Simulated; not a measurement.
Input and command of a plane-wave DFT calculation:

```yaml
crystal:
  lattice:
    - [0.0, 3.3503522145, 3.3503522145]
    - [3.3503522145, 0.0, 3.3503522145]
    - [3.3503522145, 3.3503522145, 0.0]
  atoms:
    - { symbol: Ga, position: [0.5, 0.5, 0.5] }
    - { symbol: Ga, position: [0.25, 0.25, 0.25] }
    - { symbol: Ga, position: [0.75, 0.75, 0.75] }
    - { symbol: Ir, position: [0.0, 0.0, 0.0] }
basis:
  ecutwfc: 420
kpoints:
  mp_grid: { grid: [4, 4, 4] }
hamiltonian:
  xc: pbe
scf:
  occupations: { method: gaussian, width: 0.1 }
  lower_state_search: "off"
output:
  forces: true
  stress: true
  eigenvalues: true
relax:
  adjacent_minimum: "off"
  f_tol: 0.04
  max_steps: 70
  cell: { stress_tol: 0.4 }
```

```bash
dft run input.yaml --threads 1 --pin off --max-ram 2560MiB --backend cpu --events-out ev --progress --plain --runs-dir out
```

Processor: Arm Neoverse V2, 1 thread, on a host shared with other jobs.

Problem. How long does it run, and how much memory does it take?

Solution. About 6.4 s on 1 thread of Arm Neoverse V2, on a shared host, peak memory 0.33 GiB. It solves 34 bands at 8 k points (the mesh reduced by the symmetry that the task leaves, which can be less than the crystal's) with about 1243 plane waves (on the last cell), in 28 SCF iterations over 5 ionic steps.
